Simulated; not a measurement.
## GeIrPd3: competing structures

The calculation used DFT PBE, scalar-relativistic, plane waves, PAW. Settings: cutoff 420 eV, Γ-centred meshes spaced at most about 0.3 Å⁻¹, and about 0.25 Å⁻¹ or finer for metals (2π included), Gaussian smearing. Spin is collinear in cells that carry moments; the others ran without spin or lost their moments.

Formation energies are uncorrected and refer to the elements' standard structures at the same level.

Temperature and zero-point effects are left out. Larger cells and other orderings weren't all tried, so the list isn't exhaustive. The k mesh leaves some 4 meV/atom of noise in the energy of each metallic cell. Spin–orbit coupling, which can matter for Ir, is left out. Another magnetic order may lie lower.

Invented guesses were relaxed alike, and ends that match in structure, energy and magnetic state were merged. ΔE counts from the first row. Coordination counts Ir or Pd atoms around Ge (for each partner element, those within 1.25 times its shortest distance or 1.15 times the sum of covalent radii, where it is the nearest in units of that sum or under 1.3). The ends were matched against large subsets of the Crystallography Open Database and the Materials Project, so a missing match doesn't prove that a structure is unreported.

| # | reached from | type and space group | atoms | Å³/atom | coordination | ΔE (meV/atom) | gap on mesh (eV) | moments | in databases |
| --- | --- | --- | --- | --- | --- | --- | --- | --- | --- |
| 1 | a cell proposed by chemical analogy | Cm (No. 8) | 5 | 15.1 | Ge 12 | 0 | 0.00 | none | no match |
| 2 | a cell proposed by chemical analogy | P3m1 (No. 156) | 5 | 15.2 | Ge 6 | 74 | 0.00 | parallel, 0.4 μB | no match |
| 3 | a cell proposed by chemical analogy | I4mm (No. 107) | 5 | 15.1 | Ge 8 | 78 | 0.00 | none | no match |

The lowest: Space group Cm (No. 8), monoclinic, a = 8.414 Å, b = 4.025 Å, c = 5.658 Å, β = 127.9°. Ge is surrounded by 2 Ir at 2.56 Å, 4 Pd at 2.57–2.61 Å, 1 Ir at 2.89 Å and 5 Pd at 2.89–3.07 Å; Pd on its first site is surrounded by 1 Ge at 2.57 Å, 6 Pd at 2.63–2.91 Å, 1 Ir at 2.67 Å, 2 Ir at 2.84 Å and 2 Ge at 3.07 Å; around Pd on its second site lie 2 Ge at 2.61 Å, 6 Pd at 2.74–2.91 Å, 3 Ir at 2.88–2.98 Å, 1 Ge at 2.89 Å and 1 Ir at 3.24 Å; Pd on its third site has 1 Ge at 2.59 Å, 6 Pd at 2.63–2.85 Å, 3 Ir at 2.80–2.87 Å and 2 Ge at 2.99 Å; Ir is surrounded by 2 Ge at 2.56 Å, 9 Pd at 2.67–2.98 Å, 1 Ge at 2.89 Å and 1 Pd at 3.24 Å. Its energy over the elements is −0.11 eV/atom. It lies below the elements, which doesn't yet make it stable against other compounds or structures. An observed structure of this formula, if there is one, may be missing.

```
Ge Pd Ir
1.0
     4.20697   -2.01256    0.00000
     4.20697    2.01256    0.00000
    -3.47464    0.00000    4.46520
Ge Pd Ir
1 3 1
Direct
  0.00499 0.00499 0.00635
  0.17632 0.17632 0.57098
  0.59906 0.59906 0.82150
  0.81513 0.81513 0.43224
  0.40450 0.40450 0.16893
```

The second: Space group P3m1 (No. 156), trigonal, a = 2.842 Å, c = 10.864 Å. Around Ge lie 6 Pd at 2.58–2.63 Å and 6 Ge at 2.84 Å; around Pd on its first site lie 3 Ge at 2.58 Å and 9 Pd at 2.84–2.86 Å; Pd on its second site is surrounded by 3 Ge at 2.63 Å, 3 Ir at 2.82 Å and 6 Pd at 2.84 Å; Ir has 6 Pd at 2.73–2.82 Å and 6 Ir at 2.84 Å; 1 more site not described. Counting Ir or Pd atoms around Ge, the first has Ge 12 and the second has Ge 6. Cells relaxed within their symmetry can be saddle points. Some structure types and database cells were kept out of the candidates from the start, so a known form may be missing.
